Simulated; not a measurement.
## Ni, diamond: geometry optimisation

Theory: DFT, r2SCAN, plane waves (500 eV) with PAW, scalar-relativistic. (PAW data from PBE, frozen cores regenerated.)

k-point mesh 11×11×11, Fermi-Dirac smearing 0.05 eV, starting moments 0.80 ×2 μB. Cell and atoms relax.

Starting structure:

```yaml
crystal:
  lattice:
    - [0.00000, 2.45346, 2.45346]
    - [2.45346, 0.00000, 2.45346]
    - [2.45346, 2.45346, 0.00000]
  atoms:
    - { symbol: Ni, position: [0.12500, 0.12500, 0.12500] }
    - { symbol: Ni, position: [0.87500, 0.87500, 0.87500] }
```

The pressure at the start is 8.6 GPa. By how much does the volume change?

From 14.77 to 15.87 Å³ per atom, 7.5 %. The final cell has a = 5.026 Å.

How much energy does the relaxation gain?

27.6 meV per atom.

Which magnetic state does it end in?

ferromagnetic, net 0.86 μB per atom; moments 0.93 ×2 μB.

The r2SCAN relaxation behind this (2 atoms in its input) took 2.3 min (wall time) on one thread of Intel Xeon Platinum 8259CL (Skylake/Cascade Lake). The host was shared, and the program was a development build.
